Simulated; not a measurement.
The cell is built from the rocksalt type as a first guess.

CsCl: DFT, PBE, PAW with the program's default frozen-core files, scalar-relativistic.

The relaxation starts from this cell:

```
CELL_PARAMETERS angstrom
0.00000 3.05645 3.05645
3.05645 0.00000 3.05645
3.05645 3.05645 0.00000
ATOMIC_POSITIONS crystal
Cs 0.00000 0.00000 0.00000
Cl 0.50000 0.50000 0.50000
```

Output:

```
Engine: dft
Pseudopotentials: kind: paw
Pseudopotential: Cs, paw, valence charge 9, recommended cutoff 420 eV (normal)
Pseudopotential: Cl, paw, valence charge 7, recommended cutoff 420 eV (normal)
Functional definition: PBE
  parameter kappa = 0.804
  parameter beta = 0.06672455060314922
  exchange = pbe_x(kappa = kappa, mu = beta*pi^2/3)
  correlation = pbe_c(beta = beta)
Crystal: 2 atoms, lattice volume = 57.106 Å³
Basis set: ecut = 420 eV, 1139 PW (Γ), exchange–correlation on 60×60×60 points (8 copies of the dense FFT grid, shifted against one another)
Bands: 12, of which v1, the nominal top of the filled ones, is band 8 counted from 1 (7 counted from 0)
Symmetry: 48 space group operations
Space group: Fm-3m (ITA 225), of the structure as read, at distance tolerance 3.9e-5 Å
k-points: 72 of 1728
Non-local potential: Cs, projectors of the file, l = 0: 3, l = 1: 2, l = 2: 2, l = 3: 2
Non-local potential: Cl, projectors of the file, l = 0: 2, l = 1: 2, l = 2: 2
PAW form: soft (Blöchl's): semilocal exchange-correlation on the pseudo side does not see the compensation charge
PAW one-centre angular grid: Cs, 194 points (default); XC on 64 Gauss nodes
PAW one-centre angular grid: Cl, 110 points (default); XC on 64 Gauss nodes
Initial density: superposition of atomic densities (neutral atoms: chi_scale 0, normalization atom), corrected by the library's trained network
Initial wavefunctions: pseudopotential atomic-orbital guess
Functional: x = pbe(κ = 0.804, μ = 0.2195149727645171), c = pbe(β = 0.06672455060314922)
SCF iter   1: F=—  HF=-6753.182407 eV  |F-HF|=—  |Δ(HF+E_count)|=         —  Δρ=6.84e-4  dr2=2.30e-4  ethr=1.77e-3  ⟨swp⟩=6.7  Hψ=5837  notcnv=0
preconditioner: auto → none  [insulator: Δε(μ)=4.035 eV  Ē_g=14.530 eV  σ=0.050 eV  W_gap=1.00  n_scr=14 (ndim 8)  ℏωp=19.7 eV  f_vac=0.023  D(μ)=0.00/eV (n_scr^D=0)  ε∞_Penn≈2.8]
SCF iter   2: F=—  HF=-6753.182173 eV  |F-HF|=—  |Δ(HF+E_count)|=   2.34e-4  Δρ=3.21e-4  dr2=8.97e-5  ethr=1.44e-6  ⟨swp⟩=2.2  Hψ=2006  notcnv=0
SCF iter   3: F=—  HF=-6753.182166 eV  |F-HF|=—  |Δ(HF+E_count)|=   7.20e-6  Δρ=1.56e-4  dr2=1.26e-5  ethr=5.60e-7  ⟨swp⟩=2.0  Hψ=1078  notcnv=0
SCF iter   4: F=—  HF=-6753.182190 eV  |F-HF|=—  |Δ(HF+E_count)|=   2.39e-5  Δρ=4.00e-5  dr2=9.10e-7  ethr=7.89e-8  ⟨swp⟩=2.0  Hψ=1440  notcnv=0
SCF iter   5: F=—  HF=-6753.182190 eV  |F-HF|=—  |Δ(HF+E_count)|=   6.81e-7  Δρ=2.61e-5  dr2=5.41e-7  ethr=5.69e-9  ⟨swp⟩=2.1  Hψ=1405  notcnv=0
SCF iter   6: F=-6753.182190 eV  HF=-6753.182190 eV  |F-HF|=1.13e-9  |Δ(HF+E_count)|=   1.74e-7  Δρ=3.23e-6  dr2=7.54e-9  ethr=6.25e-10  ⟨swp⟩=3.0  Hψ=3511  notcnv=0
SCF 1 converged in 6 iterations: F = -6753.182190 eV  dr2 = 7.54e-9
  greatest PAW one-centre occupation: 0.927 electrons in one spin orbital (limit 2), on the Cs atom at site 0 (counted from 0), in its partial waves of l = 0
relax step   1: F+E_penalty+E_count = -6753.18219022 eV  Δ(F+E_penalty+E_count) = +0.000e0 eV  max|allowed force component| = 2.275e-29 eV/Å  Δτ_max = 0.0000 Å  P = +16.604 GPa  Ω = 57.106 Å³  (6 SCF iters, dr2 threshold 1.00e-7 eV, accepted)
Crystal: 2 atoms, lattice volume = 65.872 Å³
Basis set: ecut = 420 eV, 1243 PW (Γ), exchange–correlation on 60×60×60 points (8 copies of the dense FFT grid, shifted against one another)
Initial density: handed on by an earlier stage of this run
Initial wavefunctions: those handed on with the density
iter 1 solved again at ethr=3.73e-5 eV; its pass at ethr=3.10e-3 eV (dr2=5.96e-3 eV) is discarded
SCF iter   1: F=—  HF=-6753.821537 eV  |F-HF|=—  |Δ(HF+E_count)|=         —  Δρ=2.26e-3  dr2=5.58e-3  ethr=3.73e-5  ⟨swp⟩=2.3  Hψ=7500  notcnv=0
preconditioner: auto → none  [insulator: Δε(μ)=4.848 eV  Ē_g=14.256 eV  σ=0.050 eV  W_gap=1.00  n_scr=14 (ndim 8)  ℏωp=18.3 eV  f_vac=0.062  D(μ)=0.00/eV (n_scr^D=0)  ε∞_Penn≈2.6]
SCF iter   2: F=—  HF=-6753.820474 eV  |F-HF|=—  |Δ(HF+E_count)|=   1.06e-3  Δρ=1.23e-3  dr2=9.13e-4  ethr=3.48e-5  ⟨swp⟩=2.4  Hψ=1438  notcnv=0
SCF iter   3: F=—  HF=-6753.821042 eV  |F-HF|=—  |Δ(HF+E_count)|=   5.68e-4  Δρ=3.01e-4  dr2=8.34e-5  ethr=5.71e-6  ⟨swp⟩=2.0  Hψ=1574  notcnv=0
SCF iter   4: F=—  HF=-6753.821106 eV  |F-HF|=—  |Δ(HF+E_count)|=   6.43e-5  Δρ=9.00e-5  dr2=6.92e-6  ethr=5.21e-7  ⟨swp⟩=2.1  Hψ=1332  notcnv=0
SCF iter   5: F=—  HF=-6753.821116 eV  |F-HF|=—  |Δ(HF+E_count)|=   1.06e-5  Δρ=1.83e-5  dr2=2.17e-7  ethr=4.33e-8  ⟨swp⟩=2.0  Hψ=1353  notcnv=0
SCF iter   6: F=-6753.821117 eV  HF=-6753.821117 eV  |F-HF|=8.08e-10  |Δ(HF+E_count)|=   8.22e-7  Δρ=2.02e-6  dr2=2.82e-9  ethr=1.25e-9  ⟨swp⟩=4.6  Hψ=2922  notcnv=0
SCF 2 converged in 6 iterations: F = -6753.821117 eV  dr2 = 2.82e-9
  greatest PAW one-centre occupation: 0.926 electrons in one spin orbital (limit 2), on the Cs atom at site 0 (counted from 0), in its partial waves of l = 0
relax step   2: F+E_penalty+E_count = -6753.82111726 eV  Δ(F+E_penalty+E_count) = -6.389e-1 eV  max|allowed force component| = 2.613e-30 eV/Å  Δτ_max = 0.0000 Å  P = +7.765 GPa  Ω = 65.872 Å³  energy of the carried Pulay correction = -7.199e-5 eV  (6 SCF iters, dr2 threshold 2.00e-7 eV, accepted)
Crystal: 2 atoms, lattice volume = 75.491 Å³
Basis set: ecut = 420 eV, 1459 PW (Γ), exchange–correlation on 60×60×60 points (8 copies of the dense FFT grid, shifted against one another)
iter 1 solved again at ethr=5.01e-5 eV; its pass at ethr=3.10e-3 eV (dr2=8.01e-3 eV) is discarded
SCF iter   1: F=—  HF=-6754.126923 eV  |F-HF|=—  |Δ(HF+E_count)|=         —  Δρ=2.15e-3  dr2=8.04e-3  ethr=5.01e-5  ⟨swp⟩=1.8  Hψ=7299  notcnv=0
preconditioner: auto → none  [insulator: Δε(μ)=5.307 eV  Ē_g=12.218 eV  σ=0.050 eV  W_gap=1.00  n_scr=14 (ndim 8)  ℏωp=16.0 eV  f_vac=0.086  D(μ)=0.00/eV (n_scr^D=0)  ε∞_Penn≈2.7]
SCF iter   2: F=—  HF=-6754.124328 eV  |F-HF|=—  |Δ(HF+E_count)|=   2.60e-3  Δρ=1.30e-3  dr2=1.15e-3  ethr=5.01e-5  ⟨swp⟩=2.5  Hψ=1597  notcnv=0
SCF iter   3: F=—  HF=-6754.124566 eV  |F-HF|=—  |Δ(HF+E_count)|=   2.39e-4  Δρ=4.75e-4  dr2=1.73e-4  ethr=7.18e-6  ⟨swp⟩=2.2  Hψ=1333  notcnv=0
SCF iter   4: F=—  HF=-6754.124745 eV  |F-HF|=—  |Δ(HF+E_count)|=   1.78e-4  Δρ=6.69e-5  dr2=4.35e-6  ethr=1.08e-6  ⟨swp⟩=2.1  Hψ=1457  notcnv=0
SCF iter   5: F=-6754.124754 eV  HF=-6754.124753 eV  |F-HF|=4.42e-7  |Δ(HF+E_count)|=   8.77e-6  Δρ=1.44e-5  dr2=1.61e-7  ethr=1.25e-9  ⟨swp⟩=3.3  Hψ=3724  notcnv=0
SCF 3 converged in 5 iterations: F = -6754.124754 eV  dr2 = 1.61e-7
relax step   3: F+E_penalty+E_count = -6754.12475384 eV  Δ(F+E_penalty+E_count) = -3.036e-1 eV  max|allowed force component| = 3.073e-30 eV/Å  Δτ_max = 0.0000 Å  P = +2.911 GPa  Ω = 75.491 Å³  energy of the carried Pulay correction = -1.401e-4 eV  (5 SCF iters, dr2 threshold 2.00e-7 eV, accepted)
Crystal: 2 atoms, lattice volume = 82.718 Å³
Basis set: ecut = 420 eV, 1639 PW (Γ), exchange–correlation on 60×60×60 points (8 copies of the dense FFT grid, shifted against one another)
iter 1 solved again at ethr=3.49e-5 eV; its pass at ethr=3.10e-3 eV (dr2=5.59e-3 eV) is discarded
SCF iter   1: F=—  HF=-6754.208782 eV  |F-HF|=—  |Δ(HF+E_count)|=         —  Δρ=1.67e-3  dr2=5.59e-3  ethr=3.49e-5  ⟨swp⟩=2.2  Hψ=7228  notcnv=0
preconditioner: auto → none  [insulator: Δε(μ)=5.103 eV  Ē_g=12.023 eV  σ=0.050 eV  W_gap=1.00  n_scr=14 (ndim 8)  ℏωp=15.3 eV  f_vac=0.105  D(μ)=0.00/eV (n_scr^D=0)  ε∞_Penn≈2.6]
SCF iter   2: F=—  HF=-6754.207087 eV  |F-HF|=—  |Δ(HF+E_count)|=   1.69e-3  Δρ=9.57e-4  dr2=7.01e-4  ethr=3.49e-5  ⟨swp⟩=2.9  Hψ=1541  notcnv=0
SCF iter   3: F=—  HF=-6754.207120 eV  |F-HF|=—  |Δ(HF+E_count)|=   3.25e-5  Δρ=3.56e-4  dr2=1.07e-4  ethr=4.38e-6  ⟨swp⟩=2.0  Hψ=1196  notcnv=0
SCF iter   4: F=—  HF=-6754.207181 eV  |F-HF|=—  |Δ(HF+E_count)|=   6.14e-5  Δρ=1.42e-4  dr2=2.02e-5  ethr=6.71e-7  ⟨swp⟩=1.8  Hψ=1116  notcnv=0
SCF iter   5: F=—  HF=-6754.207194 eV  |F-HF|=—  |Δ(HF+E_count)|=   1.30e-5  Δρ=2.99e-5  dr2=9.27e-7  ethr=1.26e-7  ⟨swp⟩=2.4  Hψ=1348  notcnv=0
SCF iter   6: F=-6754.207195 eV  HF=-6754.207195 eV  |F-HF|=1.21e-8  |Δ(HF+E_count)|=   1.23e-6  Δρ=2.93e-6  dr2=7.75e-9  ethr=1.25e-9  ⟨swp⟩=4.8  Hψ=3095  notcnv=0
SCF 4 converged in 6 iterations: F = -6754.207195 eV  dr2 = 7.75e-9
relax step   4: F+E_penalty+E_count = -6754.20719522 eV  Δ(F+E_penalty+E_count) = -8.244e-2 eV  max|allowed force component| = 1.939e-30 eV/Å  Δτ_max = 0.0000 Å  P = +0.908 GPa  Ω = 82.718 Å³  energy of the carried Pulay correction = -1.853e-4 eV  (6 SCF iters, dr2 threshold 2.00e-7 eV, accepted)
Crystal: 2 atoms, lattice volume = 86.468 Å³
Basis set: ecut = 420 eV, 1687 PW (Γ), exchange–correlation on 60×60×60 points (8 copies of the dense FFT grid, shifted against one another)
iter 1 solved again at ethr=1.03e-5 eV; its pass at ethr=3.10e-3 eV (dr2=1.65e-3 eV) is discarded
SCF iter   1: F=—  HF=-6754.220138 eV  |F-HF|=—  |Δ(HF+E_count)|=         —  Δρ=8.82e-4  dr2=1.63e-3  ethr=1.03e-5  ⟨swp⟩=2.1  Hψ=7079  notcnv=0
preconditioner: auto → none  [insulator: Δε(μ)=4.959 eV  Ē_g=11.915 eV  σ=0.050 eV  W_gap=1.00  n_scr=14 (ndim 8)  ℏωp=14.9 eV  f_vac=0.112  D(μ)=0.00/eV (n_scr^D=0)  ε∞_Penn≈2.6]
SCF iter   2: F=—  HF=-6754.219672 eV  |F-HF|=—  |Δ(HF+E_count)|=   4.66e-4  Δρ=4.88e-4  dr2=1.95e-4  ethr=1.02e-5  ⟨swp⟩=2.9  Hψ=1368  notcnv=0
SCF iter   3: F=—  HF=-6754.219663 eV  |F-HF|=—  |Δ(HF+E_count)|=   8.97e-6  Δρ=1.82e-4  dr2=2.93e-5  ethr=1.22e-6  ⟨swp⟩=2.0  Hψ=1200  notcnv=0
SCF iter   4: F=—  HF=-6754.219681 eV  |F-HF|=—  |Δ(HF+E_count)|=   1.80e-5  Δρ=4.15e-5  dr2=1.81e-6  ethr=1.83e-7  ⟨swp⟩=2.6  Hψ=1404  notcnv=0
SCF iter   5: F=-6754.219683 eV  HF=-6754.219683 eV  |F-HF|=8.54e-8  |Δ(HF+E_count)|=   1.77e-6  Δρ=5.96e-6  dr2=3.75e-8  ethr=1.25e-9  ⟨swp⟩=5.0  Hψ=3169  notcnv=0
SCF 5 converged in 5 iterations: F = -6754.219683 eV  dr2 = 3.75e-8
  greatest PAW one-centre occupation: 0.925 electrons in one spin orbital (limit 2), on the Cs atom at site 0 (counted from 0), in its partial waves of l = 0
relax step   5: F+E_penalty+E_count = -6754.21968282 eV  Δ(F+E_penalty+E_count) = -1.249e-2 eV  max|allowed force component| = 2.202e-30 eV/Å  Δτ_max = 0.0000 Å  P = +0.189 GPa  Ω = 86.468 Å³  energy of the carried Pulay correction = -2.070e-4 eV  (5 SCF iters, dr2 threshold 2.00e-7 eV, accepted)
Crystal: 2 atoms, lattice volume = 87.581 Å³
iter 1 solved again at ethr=1.31e-6 eV; its pass at ethr=3.10e-3 eV (dr2=2.10e-4 eV) is discarded
SCF iter   1: F=—  HF=-6754.220397 eV  |F-HF|=—  |Δ(HF+E_count)|=         —  Δρ=2.64e-4  dr2=1.46e-4  ethr=1.31e-6  ⟨swp⟩=2.1  Hψ=6620  notcnv=0
preconditioner: auto → none  [insulator: Δε(μ)=4.888 eV  Ē_g=11.874 eV  σ=0.050 eV  W_gap=1.00  n_scr=14 (ndim 8)  ℏωp=14.8 eV  f_vac=0.112  D(μ)=0.00/eV (n_scr^D=0)  ε∞_Penn≈2.6]
SCF iter   2: F=—  HF=-6754.220358 eV  |F-HF|=—  |Δ(HF+E_count)|=   3.91e-5  Δρ=1.44e-4  dr2=1.76e-5  ethr=9.14e-7  ⟨swp⟩=3.0  Hψ=1368  notcnv=0
SCF iter   3: F=—  HF=-6754.220349 eV  |F-HF|=—  |Δ(HF+E_count)|=   9.20e-6  Δρ=5.38e-5  dr2=2.63e-6  ethr=1.10e-7  ⟨swp⟩=2.0  Hψ=1128  notcnv=0
SCF iter   4: F=—  HF=-6754.220351 eV  |F-HF|=—  |Δ(HF+E_count)|=   1.87e-6  Δρ=1.07e-5  dr2=1.24e-7  ethr=1.64e-8  ⟨swp⟩=2.9  Hψ=1456  notcnv=0
SCF iter   5: F=-6754.220351 eV  HF=-6754.220351 eV  |F-HF|=6.05e-9  |Δ(HF+E_count)|=   1.56e-7  Δρ=1.53e-6  dr2=2.33e-9  ethr=5.60e-10  ⟨swp⟩=4.0  Hψ=2871  notcnv=0
SCF 6 converged in 5 iterations: F = -6754.220351 eV  dr2 = 2.33e-9
relax step   6: F+E_penalty+E_count = -6754.22035080 eV  Δ(F+E_penalty+E_count) = -6.680e-4 eV  max|allowed force component| = 2.350e-30 eV/Å  Δτ_max = 0.0000 Å  P = +0.007 GPa  Ω = 87.581 Å³  energy of the carried Pulay correction = -2.132e-4 eV  (5 SCF iters, dr2 threshold 8.96e-8 eV, accepted)
Basis set: ecut = 420 eV, 1687 PW (Γ), exchange–correlation on 72×72×72 points (8 copies of the dense FFT grid, shifted against one another)
Initial wavefunctions: pseudopotential atomic-orbital guess (no wavefunctions were taken with the density)
iter 1 solved again at ethr=1.52e-6 eV; its pass at ethr=3.10e-3 eV (dr2=2.43e-4 eV) is discarded
SCF iter   1: F=—  HF=-6754.228002 eV  |F-HF|=—  |Δ(HF+E_count)|=         —  Δρ=5.82e-4  dr2=4.07e-5  ethr=1.52e-6  ⟨swp⟩=2.8  Hψ=8221  notcnv=0
preconditioner: auto → none  [insulator: Δε(μ)=4.871 eV  Ē_g=11.867 eV  σ=0.050 eV  W_gap=1.00  n_scr=14 (ndim 8)  ℏωp=14.8 eV  f_vac=0.105  D(μ)=0.00/eV (n_scr^D=0)  ε∞_Penn≈2.6]
SCF iter   2: F=—  HF=-6754.228587 eV  |F-HF|=—  |Δ(HF+E_count)|=   5.85e-4  Δρ=2.94e-4  dr2=9.78e-6  ethr=2.55e-7  ⟨swp⟩=2.2  Hψ=1388  notcnv=0
SCF iter   3: F=—  HF=-6754.228788 eV  |F-HF|=—  |Δ(HF+E_count)|=   2.00e-4  Δρ=2.62e-5  dr2=8.62e-7  ethr=6.12e-8  ⟨swp⟩=2.0  Hψ=1368  notcnv=0
SCF iter   4: F=—  HF=-6754.228786 eV  |F-HF|=—  |Δ(HF+E_count)|=   1.67e-6  Δρ=7.49e-6  dr2=1.32e-8  ethr=5.39e-9  ⟨swp⟩=2.0  Hψ=1368  notcnv=0
SCF iter   5: F=—  HF=-6754.228786 eV  |F-HF|=—  |Δ(HF+E_count)|=   3.63e-8  Δρ=9.65e-7  dr2=2.41e-10  ethr=8.23e-11  ⟨swp⟩=2.0  Hψ=1373  notcnv=0
SCF iter   6: F=-6754.228786 eV  HF=-6754.228786 eV  |F-HF|=1.82e-11  |Δ(HF+E_count)|=  5.55e-10  Δρ=1.15e-7  dr2=4.83e-12  ethr=1.00e-12  ⟨swp⟩=6.0  Hψ=3735  notcnv=0
SCF 7 converged in 6 iterations: F = -6754.228786 eV  dr2 = 4.83e-12
relax step   7: F+E_penalty+E_count = -6754.22878607 eV  Δ(F+E_penalty+E_count) = -8.435e-3 eV  max|allowed force component| = 2.054e-30 eV/Å  Δτ_max = 0.0000 Å  P = +0.147 GPa  Ω = 87.581 Å³  stress off target by 1.47e-1 GPa  SCF on the basis re-selected at this cell (its energy is not comparable with the rows above)  (6 SCF iters)
basis re-selected at this cell: Δ(F+E_penalty+E_count) = -8.435e-3 eV, ΔP = +0.140 GPa vs the last step (what re-selecting the basis moved, of the pressure what is left beyond the Pulay correction that the steps carried, after the strain that the cell walked since its last selection, with what the two solves' SCF thresholds leave and, on support functions, any second-order correction that the steps lacked; it is no measure of the basis error at this ecutwfc). The dense FFT grid was sized anew with the basis: this SCF ran on 36×36×36 points, the steps before it on 30×30×30, so part of this shift can come from that change (see relax.cell in the input reference). This SCF's stress stands 1.47e-1 GPa from its target on what of the cell is left free (relax.cell.stress_tol is 5.00e-2 GPa) and its largest allowed force component is 2.05e-30 eV/Å (relax.f_tol is 5.00e-3 eV/Å): not within both, so this SCF does not close the relaxation
Crystal: 2 atoms, lattice volume = 88.493 Å³
Basis set: ecut = 420 eV, 1759 PW (Γ), exchange–correlation on 72×72×72 points (8 copies of the dense FFT grid, shifted against one another)
iter 1 solved again at ethr=8.61e-7 eV; its pass at ethr=3.10e-3 eV (dr2=1.38e-4 eV) is discarded
SCF iter   1: F=—  HF=-6754.229271 eV  |F-HF|=—  |Δ(HF+E_count)|=         —  Δρ=2.12e-4  dr2=9.90e-5  ethr=8.61e-7  ⟨swp⟩=2.1  Hψ=6581  notcnv=0
preconditioner: auto → none  [insulator: Δε(μ)=4.857 eV  Ē_g=11.851 eV  σ=0.050 eV  W_gap=1.00  n_scr=14 (ndim 8)  ℏωp=14.8 eV  f_vac=0.113  D(μ)=0.00/eV (n_scr^D=0)  ε∞_Penn≈2.6]
SCF iter   2: F=—  HF=-6754.229243 eV  |F-HF|=—  |Δ(HF+E_count)|=   2.81e-5  Δρ=1.18e-4  dr2=1.17e-5  ethr=6.19e-7  ⟨swp⟩=3.0  Hψ=1369  notcnv=0
SCF iter   3: F=—  HF=-6754.229242 eV  |F-HF|=—  |Δ(HF+E_count)|=   7.64e-7  Δρ=4.43e-5  dr2=1.72e-6  ethr=7.34e-8  ⟨swp⟩=2.0  Hψ=1128  notcnv=0
SCF iter   4: F=—  HF=-6754.229243 eV  |F-HF|=—  |Δ(HF+E_count)|=   1.12e-6  Δρ=7.50e-6  dr2=6.00e-8  ethr=1.08e-8  ⟨swp⟩=2.9  Hψ=1474  notcnv=0
SCF iter   5: F=-6754.229243 eV  HF=-6754.229243 eV  |F-HF|=3.23e-9  |Δ(HF+E_count)|=   7.86e-8  Δρ=1.08e-6  dr2=1.19e-9  ethr=3.37e-10  ⟨swp⟩=4.0  Hψ=2853  notcnv=0
SCF 8 converged in 5 iterations: F = -6754.229243 eV  dr2 = 1.19e-9
relax step   8: F+E_penalty+E_count = -6754.22924301 eV  Δ(F+E_penalty+E_count) = -4.569e-4 eV  max|allowed force component| = 1.768e-29 eV/Å  Δτ_max = 0.0000 Å  P = +0.016 GPa  Ω = 88.493 Å³  energy of the carried Pulay correction = -2.816e-6 eV  (5 SCF iters, dr2 threshold 5.39e-8 eV, accepted)
iter 1 solved again at ethr=9.26e-7 eV; its pass at ethr=3.10e-3 eV (dr2=1.48e-4 eV) is discarded
SCF iter   1: F=—  HF=-6754.229245 eV  |F-HF|=—  |Δ(HF+E_count)|=         —  Δρ=5.42e-6  dr2=2.05e-9  ethr=9.26e-7  ⟨swp⟩=2.9  Hψ=8239  notcnv=0
eigensolver tolerance schedule: the retry pair's looser diagonalisation over-reported the residual by 72216.77 of it (diagonalisation noise at an unbounded share of the residual, at the tolerance the schedule requests for it); recorded, not acted on — ethr = c·dr2/N_el stays at c = 1.0e-1
preconditioner: auto → none  [insulator: Δε(μ)=4.844 eV  Ē_g=11.846 eV  σ=0.050 eV  W_gap=1.00  n_scr=14 (ndim 8)  ℏωp=14.8 eV  f_vac=0.108  D(μ)=0.00/eV (n_scr^D=0)  ε∞_Penn≈2.6]
SCF iter   2: F=—  HF=-6754.229245 eV  |F-HF|=—  |Δ(HF+E_count)|=   1.63e-7  Δρ=2.78e-6  dr2=1.31e-9  ethr=1.28e-11  ⟨swp⟩=3.7  Hψ=2145  notcnv=0
SCF iter   3: F=—  HF=-6754.229245 eV  |F-HF|=—  |Δ(HF+E_count)|=   4.15e-7  Δρ=1.16e-6  dr2=1.79e-10  ethr=8.19e-12  ⟨swp⟩=2.0  Hψ=1368  notcnv=0
SCF iter   4: F=—  HF=-6754.229246 eV  |F-HF|=—  |Δ(HF+E_count)|=   8.90e-8  Δρ=2.09e-7  dr2=5.64e-11  ethr=1.12e-12  ⟨swp⟩=2.0  Hψ=1367  notcnv=0
SCF iter   5: F=-6754.229246 eV  HF=-6754.229246 eV  |F-HF|=2.64e-11  |Δ(HF+E_count)|=  1.92e-10  Δρ=3.40e-8  dr2=8.06e-13  ethr=1.00e-12  ⟨swp⟩=5.9  Hψ=3491  notcnv=0
SCF 9 converged in 5 iterations: F = -6754.229246 eV  dr2 = 8.06e-13
relax step   9: F+E_penalty+E_count = -6754.22924554 eV  Δ(F+E_penalty+E_count) = -2.531e-6 eV  max|allowed force component| = 1.841e-29 eV/Å  Δτ_max = 0.0000 Å  P = +0.016 GPa  Ω = 88.493 Å³  stress off target by 1.61e-2 GPa  SCF on the basis re-selected at this cell (its energy is not comparable with the rows above)  (5 SCF iters)
basis re-selected at this cell: Δ(F+E_penalty+E_count) = -2.531e-6 eV, ΔP = -0.000 GPa vs the last step (what re-selecting the basis moved, of the pressure what is left beyond the Pulay correction that the steps carried, after the strain that the cell walked since its last selection, with what the two solves' SCF thresholds leave and, on support functions, any second-order correction that the steps lacked; it is no measure of the basis error at this ecutwfc). This SCF's stress stands 1.61e-2 GPa from its target on what of the cell is left free (relax.cell.stress_tol is 5.00e-2 GPa) and its largest allowed force component is 1.84e-29 eV/Å (relax.f_tol is 5.00e-3 eV/Å): within both
SCF converged after 5 iterations
Free energy (F): -6754.229246 eV
Harris-Foulkes:  -6754.229246 eV  (|F-HF|=2.64e-11)
Internal energy: -6754.229246 eV  (E = F + TS)
E sigma→0 (E₀):  -6754.229246 eV
Fermi energy:    3.530323 eV
--- Per-component energies (eV) ---
  E_band       = -82.607499
  E_kinetic    = 304.006877
  E_local      = -546.048793  (includes V_loc(G=0)·N_el)
  E_nonlocal   = 58.513372
  E_hartree    = 184.068180
  E_xc         = -282.373067
  E_vxc        = -249.627375  (∫ρ·V_xc dr)
  E_paw        = -5725.997497  (= ΣΔE_a)
  E_vpaw       = -17.588016  (= ΣTr[D̂ρ^β])
  E_aug_tail   = 0.000089  (compensation charges beyond the density's cutoff)
  E_ewald      = -746.398406
  E_smearing   = -0.000000  (= −TS)
  E_closure    = 0.000000  (closes the sum)
  Σ components = -6754.229246   (vs F -6754.229246, Δ=0.00e0)
--- Forces (eV/Å), atoms counted from 1 ---
  atom   1  Cs     0.00000000    -0.00000000    -0.00000000
  atom   2  Cl    -0.00000000     0.00000000    -0.00000000
  max |Σ_I F_I| component: 3.47e-29 eV/Å
--- Stress (GPa, compression-positive) ---
        0.016132      -0.000000      -0.000000
       -0.000000       0.016132      -0.000000
       -0.000000      -0.000000       0.016132
  P = ⅓ Tr σ = 0.0161 GPa (0.161 kbar)
--- Relaxed structure (7 steps of the walk, 7 accepted, 2 SCFs on fresh bases) ---
  F+E_penalty+E_count = -6754.22924554 eV   max|allowed force component| = 1.841e-29 eV/Å   (the final SCF, on the basis selected at the relaxed cell)
  cell:  # Å, volume = 88.4925 Å³
    - [3.824713619044626e-33, 3.5369224654477356, 3.5369224654477356]
    - [3.5369224654477356, 2.3868633498071535e-33, 3.5369224654477356]
    - [3.5369224654477356, 3.5369224654477356, 9.378669148048446e-34]
  atoms:
    - { symbol: Cs, position: [-7.141350065274657e-34, 6.931310357472498e-34, 4.410833863846147e-34] }
    - { symbol: Cl, position: [0.5000000000000001, 0.5000000000000001, 0.5000000000000001] }
```

Time and hardware: the run behind this (2 atoms in its input) took 54 s of wall time on one thread (processor not recorded). Command: `dft run input.yaml --threads 1 --pin off --max-ram 2048MiB --backend cpu --events-out ev --progress --plain --runs-dir out`. The program was a development build.
